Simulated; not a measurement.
Method: DFT PBE, scalar-relativistic, plane waves, PAW. Settings: cutoff 420 eV, Γ-centred meshes spaced at most about 0.3 Å⁻¹, and about 0.25 Å⁻¹ or finer for metals (2π included), Gaussian smearing. No spin polarisation.

Each guess is relaxed in cell and atoms at zero pressure, on a coarse mesh first where it starts far from rest and then on a converged one. The steps can't lower the symmetry of the start, but it can rise. Energies are static (0 K, no zero-point motion).

Two unrelaxed guesses for HfSc2O3:

A.

```
CELL_PARAMETERS angstrom
4.92862 0.00000 0.00000
-2.46431 4.26831 0.00000
0.00000 0.00000 4.21255
ATOMIC_POSITIONS crystal
Hf 0.00000 0.00000 0.50000
Sc 0.66667 0.33333 0.32500
Sc 0.33333 0.66667 0.67500
O 0.50000 0.00000 0.00000
O 0.00000 0.50000 0.00000
O 0.50000 0.50000 0.00000
```

B.

```
CELL_PARAMETERS angstrom
4.15837 0.00000 0.00000
-2.07918 3.60125 0.00000
0.00000 0.00000 5.49297
ATOMIC_POSITIONS crystal
Hf 0.00000 0.00000 0.50000
Sc 0.33333 0.66667 0.00000
Sc 0.66667 0.33333 0.00000
O 0.33333 0.66667 0.50000
O 0.66667 0.33333 0.50000
O 0.00000 0.00000 0.00000
```

Question: Do they relax into the same structure? If not, which is lower?

Answer: No. A ends lower, by 0.38 eV/atom. A: P-3m1 at 14.8 Å³/atom → P6/mmm at 13.3 Å³/atom; B: P6/mmm at 13.7 Å³/atom → P6/mmm at 12.7 Å³/atom. Counting O atoms around Hf and Sc (those within 1.25 times the shortest such distance or 1.15 times the sum of covalent radii, 1.27 where that leaves under three; a plus sign parts nearer from farther groups; the shortest distance is added where it exceeds 1.18 times the sum of covalent radii), the end of A has Hf 12 from 3.2 Å, Sc 6 and the end of B has Hf 2+6, Sc 2+3. End of A. Conventional cell: a = 5.641 Å, c = 2.893 Å. Hf has 2 Hf at 2.89 Å, 12 O at 3.17 Å and 6 Sc at 3.26 Å; Sc has 6 O at 2.18 Å, 2 Sc at 2.89 Å, 3 Sc at 3.26 Å and 3 Hf at 3.26 Å; around O lie 4 Sc at 2.18 Å, 6 O at 2.82–2.89 Å and 4 Hf at 3.17 Å. End of B. Conventional cell: a = 4.595 Å, c = 4.173 Å. Hf is surrounded by 2 O at 2.09 Å, 6 O at 2.65 Å and 12 Sc at 3.37 Å; around Sc lie 2 O at 2.09 Å, 3 Sc at 2.65 Å, 3 O at 2.65 Å, 6 O at 3.37 Å and 6 Hf at 3.37 Å; O on a site of symmetry -6m2 is surrounded by 2 Sc at 2.09 Å, 3 O at 2.65 Å and 3 Hf at 2.65 Å; 1 more site not described.

Ends held by symmetry can be saddle points. Neither end is the lowest form computed: that has space group P6/mmm (No. 191) and lies 0.56 eV/atom below the better end. These runs have no spin–orbit coupling, which can matter for Hf. Some candidate types were left out of the draw beforehand, so a known form may be missing.
